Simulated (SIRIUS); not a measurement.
Runs of SIRIUS 7.10.0 on Zr. The structure is cubic, space group Pm-3m (No. 221). Conventional cell: a = 4.299 Å, b = 4.299 Å, c = 4.299 Å, α = 90.00°, β = 90.00°, γ = 90.00°. Zr (site symmetry 4/mmm) has 8 Zr at 3.04 Å as nearest neighbours. The cell was built by a generator and needn't be a form met in nature.

```csv
level,U,form of the Hubbard term,hubbard projectors,start of the occupations,gap on the mesh (eV),pressure (GPa)
PBE,-,-,-,-,none,0.0
PBE+U,Zr d U = 6 eV,simplified (Dudarev),orthogonalised atomic orbitals,the program's own,none,11.7
PBE+U,Zr d U = 2 eV,simplified (Dudarev),orthogonalised atomic orbitals,the program's own,none,(a)
PBE+U,Zr d U = 8 eV,simplified (Dudarev),orthogonalised atomic orbitals,the program's own,none,31.0
PBE+U,Zr d U = 4 eV,simplified (Dudarev),orthogonalised atomic orbitals,the program's own,none,5.8
```

Alike in all rows: task single point; potentials or basis PseudoDojo 0.4.1 PBE standard (scalar relativistic); no spin polarisation; cell as given; k mesh 6 × 6 × 6; cutoff (eV) 915; smearing fermi-dirac 0.05 eV.

Task: Fill in the values left out.

Result: (a) 2.6.

Caveats: U without spin polarisation on a metal has little footing (some runs); the U is typed as a test and isn't derived for this compound (some runs); the pressure on the cell as given is tens of GPa (some runs).

A k mesh can miss the band edges, and the runs leave out spin-orbit coupling on Zr.

A gap of «none» marks a metal or a gap under the smearing width.

Wall-clock times with 3 atoms in the input: PBE single point, 66 s; PBE+U single point (4 runs), 1.9 to 5.6 min each. They ran on one thread of Arm Neoverse V2. The times give a sense of scale, and aren't a controlled comparison. The hosts were shared with other jobs.
